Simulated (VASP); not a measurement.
A run of VASP 6.6.1 is set up as follows.

Contents of POSCAR:

```
ZrH
1.0
    2.2742600000     -2.3068900000      0.0000000000
    2.2742600000      2.3068900000      0.0000000000
    0.0000000000      0.0000000000      5.0010400000
Zr H
2 2
Direct
    0.5000000000      0.0000000000      0.0000000000
    0.0000000000      0.5000000000      0.5000000000
    0.0000000000      0.0000000000      0.2500000000
    0.0000000000      0.0000000000      0.7500000000
```

INCAR.step1

```
PREC = Accurate ; ENCUT = 520
EDIFF = 1E-6 ; ISMEAR = 0
SIGMA = 0.1 ; LREAL = F
LASPH = T ; NELM = 100
ALGO = Normal ; ISIF = 2
LWAVE = F ; LCHARG = T
LMAXMIX = 4 ; GGA = PE
NBANDS = 21
```

The input KPOINTS.step1:

```
Automatic mesh
0
Gamma
  10 10 8
```

File INCAR.step2:

```
PREC = Accurate ; ENCUT = 520
EDIFF = 1E-6 ; ISMEAR = 0
SIGMA = 0.05 ; LREAL = F
LASPH = T ; NELM = 100
ALGO = Normal ; ISIF = 2
LWAVE = F ; LCHARG = F
LMAXMIX = 4 ; GGA = PE
NBANDS = 21 ; ICHARG = 11
```

The input KPOINTS.step2:

```
path GXSRAZGYX1A1TY,ZT
10
line-mode
reciprocal
 0.0000000000  0.0000000000  0.0000000000  G
 0.4929777252  0.4929777252  0.0000000000  X

 0.4929777252  0.4929777252  0.0000000000  X
 0.0000000000  0.5000000000  0.0000000000  S

 0.0000000000  0.5000000000  0.0000000000  S
 0.0000000000  0.5000000000  0.5000000000  R

 0.0000000000  0.5000000000  0.5000000000  R
 0.4929777252  0.4929777252  0.5000000000  A

 0.4929777252  0.4929777252  0.5000000000  A
 0.0000000000  0.0000000000  0.5000000000  Z

 0.0000000000  0.0000000000  0.5000000000  Z
 0.0000000000  0.0000000000  0.0000000000  G

 0.0000000000  0.0000000000  0.0000000000  G
-0.5000000000  0.5000000000  0.0000000000  Y

-0.5000000000  0.5000000000  0.0000000000  Y
-0.4929777252  0.5070222748  0.0000000000  X1

-0.4929777252  0.5070222748  0.0000000000  X1
-0.4929777252  0.5070222748  0.5000000000  A1

-0.4929777252  0.5070222748  0.5000000000  A1
-0.5000000000  0.5000000000  0.5000000000  T

-0.5000000000  0.5000000000  0.5000000000  T
-0.5000000000  0.5000000000  0.0000000000  Y

 0.0000000000  0.0000000000  0.5000000000  Z
-0.5000000000  0.5000000000  0.5000000000  T
```

Potentials or basis: VASP PAW PBE potentials, release 64 (Zr_sv, H).

Launch:

```console
$ cat potpaw_PBE.64/Zr_sv/POTCAR potpaw_PBE.64/H/POTCAR > POTCAR
$ cp INCAR.step1 INCAR
$ cp KPOINTS.step1 KPOINTS
$ mpirun -np 1 vasp_std > vasp.out
$ cp INCAR.step2 INCAR
$ cp KPOINTS.step2 KPOINTS
$ mpirun -np 1 vasp_std > vasp.out
```

Task: Predict the band gap along the path.

Result: None (metal or under the smearing width).

Levels at the corners of the path, in eV from the Fermi level:
| point | band 10 | band 11 | band 12 | band 13 | band 14 | band 15 | band 16 | band 17 |
| --- | --- | --- | --- | --- | --- | --- | --- | --- |
| Γ | -3.62 | -2.97 | -2.84 | 0.00 | 0.68 | 0.78 | 2.17 | 3.38 |
| X | -3.97 | -2.87 | -2.85 | -1.84 | 2.84 | 3.88 | 4.23 | 4.27 |
| X | -3.97 | -2.87 | -2.85 | -1.84 | 2.84 | 3.88 | 4.23 | 4.27 |
| S | -5.46 | -1.94 | -0.77 | -0.56 | -0.24 | 1.70 | 1.93 | 2.30 |
| S | -5.46 | -1.94 | -0.77 | -0.56 | -0.24 | 1.70 | 1.93 | 2.30 |
| R | -4.10 | -2.75 | -0.18 | 0.22 | 0.51 | 0.67 | 1.14 | 3.96 |
| R | -4.10 | -2.75 | -0.18 | 0.22 | 0.51 | 0.67 | 1.14 | 3.96 |
| A | -5.48 | -1.95 | -1.95 | -0.32 | -0.32 | 1.58 | 1.58 | 5.08 |
| A | -5.48 | -1.95 | -1.95 | -0.32 | -0.32 | 1.58 | 1.58 | 5.08 |
| Z | -6.73 | -1.73 | -1.73 | -0.02 | -0.02 | 1.82 | 1.82 | 2.37 |
| Z | -6.73 | -1.73 | -1.73 | -0.02 | -0.02 | 1.82 | 1.82 | 2.37 |
| Γ | -3.62 | -2.97 | -2.84 | 0.00 | 0.68 | 0.78 | 2.17 | 3.38 |
| Γ | -3.62 | -2.97 | -2.84 | 0.00 | 0.68 | 0.78 | 2.17 | 3.38 |
| Y | -3.96 | -2.87 | -2.86 | -1.84 | 2.85 | 3.89 | 4.24 | 4.28 |
| Y | -3.96 | -2.87 | -2.86 | -1.84 | 2.85 | 3.89 | 4.24 | 4.28 |
| X1 | -3.97 | -2.87 | -2.85 | -1.84 | 2.84 | 3.88 | 4.23 | 4.27 |
| X1 | -3.97 | -2.87 | -2.85 | -1.84 | 2.84 | 3.88 | 4.23 | 4.27 |
| A1 | -5.48 | -1.95 | -1.95 | -0.32 | -0.32 | 1.58 | 1.58 | 5.08 |
| A1 | -5.48 | -1.95 | -1.95 | -0.32 | -0.32 | 1.58 | 1.58 | 5.08 |
| T | -5.48 | -1.95 | -1.95 | -0.32 | -0.32 | 1.58 | 1.58 | 5.10 |
| T | -5.48 | -1.95 | -1.95 | -0.32 | -0.32 | 1.58 | 1.58 | 5.10 |
| Y | -3.96 | -2.87 | -2.86 | -1.84 | 2.85 | 3.89 | 4.24 | 4.28 |
| Z | -6.73 | -1.73 | -1.73 | -0.02 | -0.02 | 1.82 | 1.82 | 2.37 |
| T | -5.48 | -1.95 | -1.95 | -0.32 | -0.32 | 1.58 | 1.58 | 5.10 |

Caveat: the log is that of the step along the path at fixed density, whose energy, stress, charges and moments have no meaning.

Run time: the PBE band structure behind this (4 atoms in its input) needed 81 s on one MPI rank of Intel Xeon Platinum 8559C (Emerald Rapids). The host was shared with other jobs.
